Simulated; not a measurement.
input.yaml

```yaml
crystal:
  lattice:
    - [5.7138984743, 0.0, 0.0]
    - [-2.8569492371, 4.9483812334, 0.0]
    - [0.0, 0.0, 3.5026197647]
  atoms:
    - { symbol: "Y", position: [0.0, 0.0, 0.0] }
    - { symbol: "Y", position: [0.3333333333, 0.6666666667, 0.5] }
    - { symbol: "Y", position: [0.6666666667, 0.3333333333, 0.5] }
hamiltonian:
  xc: rpbe
  pseudopotentials:
    kind: paw
    paw:
      "Y": "pseudopotentials/Y.paw"
basis:
  ecutwfc: 420
  fft_grid_basis: typed
kpoints:
  mp_grid: { grid: [7, 7, 9], shift: [0, 0, 0] }
magnetization:
  spin_polarized: false
scf:
  occupations: { method: fermi_dirac, width: 0.1 }
relax:
  max_steps: 60
  f_tol: 0.01
  cell: {}
```

Terminal output

```
Engine: dft, x86_64-unknown-linux-gnu
Pseudopotentials: kind: paw
Pseudopotential: Y, paw, valence charge 11, recommended cutoff 420 eV (normal) 
Functional definition: RPBE
  parameter kappa = 0.804
  parameter beta = 0.06672455060314922
  exchange = rpbe_x(kappa = kappa, mu = beta*pi^2/3)
  correlation = pbe_c(beta = beta)
Crystal: 3 atoms, lattice volume = 99.035 Å³
Basis set: ecut = 420 eV, 1907 PW (Γ), exchange–correlation on 80×80×48 points (8 copies of the dense FFT grid, shifted against one another)
Bands: 21, of which v1, the nominal top of the filled ones, is band 17 counted from 1 (16 counted from 0)
Symmetry: 24 space group operations
Space group: P6/mmm (ITA 191), of the structure as read, at distance tolerance 4.6e-5 Å
k-points: 40 of 441
Non-local potential: Y, projectors of the file, l = 0: 3, l = 1: 2, l = 2: 2, l = 3: 1
PAW form: soft (Blöchl's): semilocal exchange-correlation on the pseudo side does not see the compensation charge
PAW frozen core: Y, regenerated for the run's functional, and the local potential with it (the file was generated under x = pbe(κ = 0.804, μ = 0.2195149727645171), c = pbe(β = 0.06672455060314922))
PAW one-centre angular grid: Y, 590 points (default); XC on 64 Gauss nodes
Initial density: superposition of atomic densities (neutral atoms: chi_scale 0, normalization atom), corrected by the library's trained network
Initial wavefunctions: pseudopotential atomic-orbital guess
Functional: x = rpbe, c = pbe(β = 0.06672455060314922)
SCF iter   1: F=—  HF=-11566.283334 eV  |F-HF|=—  |Δ(HF+E_count)|=         —  Δρ=2.95e-3  dr2=6.34e-3  ethr=1.77e-3  ⟨swp⟩=4.3  Hψ=3369  notcnv=0
SCF iter   2: F=—  HF=-11566.284460 eV  |F-HF|=—  |Δ(HF+E_count)|=   1.13e-3  Δρ=1.87e-3  dr2=2.69e-3  ethr=1.92e-5  ⟨swp⟩=2.2  Hψ=1604  notcnv=0
SCF iter   3: F=—  HF=-11566.286013 eV  |F-HF|=—  |Δ(HF+E_count)|=   1.55e-3  Δρ=3.28e-4  dr2=1.26e-4  ethr=8.15e-6  ⟨swp⟩=2.8  Hψ=1442  notcnv=0
SCF iter   4: F=—  HF=-11566.286008 eV  |F-HF|=—  |Δ(HF+E_count)|=   5.23e-6  Δρ=1.18e-4  dr2=9.16e-6  ethr=3.82e-7  ⟨swp⟩=2.4  Hψ=1189  notcnv=0
SCF iter   5: F=—  HF=-11566.285987 eV  |F-HF|=—  |Δ(HF+E_count)|=   2.07e-5  Δρ=1.36e-5  dr2=1.20e-7  ethr=2.78e-8  ⟨swp⟩=2.2  Hψ=1161  notcnv=0
SCF iter   6: F=-11566.285987 eV  HF=-11566.285987 eV  |F-HF|=6.48e-10  |Δ(HF+E_count)|=   1.53e-7  Δρ=3.04e-6  dr2=1.03e-8  ethr=3.03e-10  ⟨swp⟩=4.0  Hψ=2586  notcnv=0
SCF 1 converged in 6 iterations: F = -11566.285987 eV  dr2 = 1.03e-8
relax step   1: F+E_penalty+E_count = -11566.28598740 eV  Δ(F+E_penalty+E_count) = +0.000e0 eV  max|allowed force component| = 2.467e-17 eV/Å  Δτ_max = 0.0000 Å  P = +0.941 GPa  Ω = 99.035 Å³  (6 SCF iters, dr2 threshold 1.00e-7 eV, accepted)
...
Initial wavefunctions: pseudopotential atomic-orbital guess (no wavefunctions were taken with the density)
iter 1 solved again at ethr=9.10e-8 eV; its pass at ethr=3.10e-3 eV (dr2=3.00e-5 eV) is discarded
SCF iter   1: F=—  HF=-11566.297377 eV  |F-HF|=—  |Δ(HF+E_count)|=         —  Δρ=1.37e-5  dr2=3.48e-8  ethr=9.10e-8  ⟨swp⟩=3.0  Hψ=5746  notcnv=0
SCF iter   2: F=—  HF=-11566.297376 eV  |F-HF|=—  |Δ(HF+E_count)|=   4.67e-7  Δρ=7.19e-6  dr2=1.58e-8  ethr=1.05e-10  ⟨swp⟩=2.0  Hψ=1535  notcnv=0
SCF iter   3: F=—  HF=-11566.297377 eV  |F-HF|=—  |Δ(HF+E_count)|=   1.69e-7  Δρ=1.04e-6  dr2=5.74e-10  ethr=4.79e-11  ⟨swp⟩=2.1  Hψ=1031  notcnv=0
SCF iter   4: F=—  HF=-11566.297377 eV  |F-HF|=—  |Δ(HF+E_count)|=   2.34e-9  Δρ=3.93e-7  dr2=4.12e-11  ethr=1.74e-12  ⟨swp⟩=2.2  Hψ=1247  notcnv=0
SCF iter   5: F=-11566.297377 eV  HF=-11566.297377 eV  |F-HF|=5.46e-12  |Δ(HF+E_count)|=  5.00e-10  Δρ=3.91e-8  dr2=8.39e-13  ethr=1.00e-12  ⟨swp⟩=5.0  Hψ=3320  notcnv=0
SCF 4 converged in 5 iterations: F = -11566.297377 eV  dr2 = 8.39e-13
relax step   4: F+E_penalty+E_count = -11566.29737657 eV  Δ(F+E_penalty+E_count) = -5.910e-5 eV  max|allowed force component| = 3.547e-17 eV/Å  Δτ_max = 0.0000 Å  P = -0.010 GPa  Ω = 101.620 Å³  stress off target by 1.91e-2 GPa  SCF on the basis re-selected at this cell (its energy is not comparable with the rows above)  (5 SCF iters)
basis re-selected at this cell: Δ(F+E_penalty+E_count) = -5.910e-5 eV, ΔP = -0.000 GPa vs the last step (what re-selecting the basis moved, of the pressure what is left beyond the Pulay correction that the steps carried, after the strain that the cell walked since its last selection, with what the two solves' SCF thresholds leave and, on support functions, any second-order correction that the steps lacked; it is no measure of the basis error at this ecutwfc). This SCF's stress stands 1.91e-2 GPa from its target on what of the cell is left free (relax.cell.stress_tol is 5.00e-2 GPa) and its largest allowed force component is 3.55e-17 eV/Å (relax.f_tol is 1.00e-2 eV/Å): within both
SCF converged after 5 iterations
Free energy (F): -11566.297377 eV
Harris-Foulkes:  -11566.297377 eV  (|F-HF|=5.46e-12)
Internal energy: -11566.103054 eV  (E = F + TS)
E sigma→0 (E₀):  -11566.200215 eV
Entropy (-TS):   -0.194323 eV (-64.774 meV/atom)
Fermi energy:    9.043554 eV
--- Per-component energies (eV) ---
  E_band       = -377.561909
  E_kinetic    = 912.025465
  E_local      = -1880.299059  (includes V_loc(G=0)·N_el)
  E_nonlocal   = 147.515243
  E_hartree    = 597.552650
  E_xc         = -519.398597
  E_vxc        = -594.679208  (∫ρ·V_xc dr)
  E_paw        = -8494.800151  (= ΣΔE_a)
  E_vpaw       = -157.229640  (= ΣTr[D̂ρ^β])
  E_aug_tail   = 0.000010  (compensation charges beyond the density's cutoff)
  E_ewald      = -2328.482877
  E_core_change = -0.215738  (= ΣΔE_core)
  E_smearing   = -0.194323  (= −TS)
  E_closure    = -0.000000  (closes the sum)
  Σ components = -11566.297377   (vs F -11566.297377, Δ=0.00e0)
--- Forces (eV/Å), atoms counted from 1 ---
  atom   1  Y     -0.00000000     0.00000000     0.00000000
  atom   2  Y     -0.00000000    -0.00000000     0.00000000
  atom   3  Y      0.00000000     0.00000000    -0.00000000
  max |Σ_I F_I| component: 1.85e-17 eV/Å
--- Stress (GPa, compression-positive) ---
       -0.019114       0.000000       0.000000
        0.000000      -0.019114       0.000000
        0.000000       0.000000       0.007599
  P = ⅓ Tr σ = -0.0102 GPa (-0.102 kbar)
--- Relaxed structure (3 steps of the walk, 3 accepted, 1 SCFs on fresh bases) ---
  F+E_penalty+E_count = -11566.29737657 eV   max|allowed force component| = 3.547e-17 eV/Å   (the final SCF, on the basis selected at the relaxed cell)
  cell:  # Å, volume = 101.6203 Å³
    - [5.728745132714512, -2.894253163618791e-11, 2.4731524515117124e-18]
    - [-2.8643725663321913, 4.9612388167516945, -1.2365762257450336e-18]
    - [1.5160424527551193e-18, 1.2636380208627537e-33, 3.5754505417996154]
  atoms:
    - { symbol: Y, position: [-3.7749867632450375e-35, 2.000076292639021e-35, 0.0] }
    - { symbol: Y, position: [0.3333333333333334, 0.6666666666666667, 0.5] }
    - { symbol: Y, position: [0.6666666666666667, 0.33333333333333337, 0.5] }
```

The RPBE relaxation behind this (3 atoms in its input) took 10 s (wall time) on 2 threads of Intel Xeon Platinum 8259CL (Skylake/Cascade Lake). The host was shared with other jobs. The program was a development build.
